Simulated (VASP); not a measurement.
# AlGaN2: relaxation of cell and atoms with PBE

The system is AlGaN2.

```xyz
16
Lattice="5.5873 0.0649 0.0213 0.0749 6.2242 0.0174 0.0199 0.0141 5.1078" Properties=species:S:1:pos:R:3 pbc="T T T"
Al    3.1473    0.8661    0.2027
Al    0.5409    2.6751    4.9992
Al    5.2742    4.0098    2.5439
Al    2.3529    5.4516    2.5043
Ga    3.2736    3.7909    0.1381
Ga    2.1232    2.4331    2.6144
Ga    5.1733    0.8830    2.6710
Ga    0.4934    5.5317    0.0776
N     5.1145    1.0670    4.5198
N     2.5502    5.5622    4.6176
N     2.4730    2.3362    4.4407
N     5.2081    3.9538    4.4360
N     3.5754    3.9716    2.2018
N     0.5638    2.3172    1.8092
N     0.5558    5.4145    1.8849
N     3.2924    0.7829    1.7394
```

The cell was built by a generator and needn't be a form met in nature.

```
Program                : VASP 6.6.1
Task                   : relaxation of cell and atoms
Functional             : PBE
Potentials or basis    : VASP PAW PBE potentials, release 64 (Al, Ga_d, N)
Cutoff                 : 520 eV
k mesh                 : 3 × 3 × 4
Occupations            : gaussian, width 0.05 eV
Spin                   : no spin polarisation
Further INCAR settings : PREC = Normal; LREAL = Auto; ALGO = Fast; EDIFF = 1e-05; ISYM = 0; IBRION = 2; EDIFFG = -0.03; NSW = 110; ISIF = 3
```

```
Relaxed volume                         : 11.20 Å³/atom
Relaxed cell                           : a = 5.495 Å, b = 6.339 Å, c = 5.142 Å, α = 90.00°, β = 90.00°, γ = 89.98°
Space group after relaxing (to 0.05 Å) : Pna2_1 (No. 33)
Energy gained by relaxing              : 364.2 meV/atom
Ionic steps                            : 23
Pressure after relaxing                : -0.1 GPa
Largest force after relaxing           : 0.028 eV/Å
Band gap on the k mesh                 : 2.87 eV, direct
```

Forces on the atoms (eV/Å):
```
Al   0.006  0.004  0.021
Al   0.015 -0.015 -0.007
Al   0.010 -0.020 -0.009
Al  -0.002  0.006  0.020
Ga   0.005 -0.013 -0.005
Ga  -0.006  0.024  0.007
Ga  -0.005  0.004 -0.022
Ga   0.011  0.019  0.007
N   -0.013 -0.018 -0.018
N   -0.006 -0.005  0.005
N   -0.015 -0.003 -0.002
N    0.015  0.005  0.006
N    0.006  0.019 -0.002
N   -0.006 -0.008  0.000
N   -0.006 -0.004 -0.005
N   -0.008  0.004  0.003
```

Step by step:
| step | energy change (eV) | largest force (eV/Å) | pressure (GPa) | volume (Å³) |
| --- | --- | --- | --- | --- |
| 1 | 0.0000 | 12.0266 | 10.19 | 177.60 |
| 2 | -2.4421 | 3.2543 | -7.59 | 196.06 |
| 3 | -4.1059 | 3.0440 | -5.28 | 185.85 |
| 4 | -5.2758 | 1.8148 | 0.86 | 178.76 |
| 5 | -5.2842 | 1.7537 | 0.16 | 179.31 |
| 6 | -5.6932 | 0.6941 | 0.57 | 178.47 |
| 7 | -5.7067 | 0.8583 | 0.76 | 178.28 |
| 8 | -5.7891 | 0.3092 | -0.31 | 179.34 |
| 9 | -5.7891 | 0.3175 | -0.37 | 179.36 |
| 10 | -5.8086 | 0.1948 | 0.15 | 178.91 |
| 11 | -5.8108 | 0.1789 | 0.36 | 178.71 |
| 12 | -5.8197 | 0.1253 | -0.13 | 179.14 |
| 13 | -5.8205 | 0.1215 | -0.20 | 179.27 |
| 14 | -5.8243 | 0.0669 | 0.03 | 179.04 |
| 15 | -5.8244 | 0.0806 | 0.07 | 179.01 |
| 16 | -5.8260 | 0.0450 | 0.03 | 179.05 |
| 17 | -5.8262 | 0.0429 | 0.02 | 179.06 |
| 18 | -5.8263 | 0.0559 | 0.01 | 179.08 |
| 19 | -5.8263 | 0.0554 | 0.01 | 179.07 |
| 20 | -5.8263 | 0.0515 | 0.01 | 179.08 |
| 21 | -5.8263 | 0.0555 | 0.02 | 179.07 |
| 22 | -5.8268 | 0.0381 | -0.05 | 179.14 |
| 23 | -5.8268 | 0.0284 | -0.06 | 179.12 |

Final structure:
```xyz
16
Lattice="5.4954 0.0009 0.0006 0.0010 6.3389 0.0009 -0.0006 -0.0006 5.1421" Properties=species:S:1:pos:R:3 pbc="T T T"
Al    3.2148    0.8320    0.0047
Al    0.4674    2.4166    0.0075
Al    5.0587    4.0046    2.5778
Al    2.3121    5.5833    2.5750
Ga    3.2307    4.0005    0.0066
Ga    2.2953    2.4166    2.5781
Ga    5.0430    0.8321    2.5805
Ga    0.4829    5.5861    0.0060
N     5.0232    0.8722    4.5623
N     2.3367    5.6237    4.4838
N     2.2753    2.3774    4.5605
N     5.0829    3.9631    4.4851
N     3.2509    4.0380    1.9888
N     0.4420    2.4561    1.9149
N     0.5039    5.5478    1.9893
N     3.1902    0.7923    1.9133
```

Levels at points of the mesh, in eV from the valence-band top:
| k point | band 50 | band 51 | band 52 | band 53 | band 54 | band 55 |
| --- | --- | --- | --- | --- | --- | --- |
| (0.00, 0.00, 0.00) | -0.05 | -0.05 | 0.00 | 2.87 | 5.04 | 5.25 |
| (0.00, 0.00, 0.50) | -0.44 | -0.43 | -0.43 | 4.80 | 4.80 | 5.02 |

Wall time 20 min on 2 MPI ranks on Intel(R) Xeon(R) Platinum 8175M CPU @ 2.50GHz (Skylake/Cascade Lake) (shared host), peak memory 0.27 GiB a rank.

As with any semilocal functional, this PBE gap is likely too small.
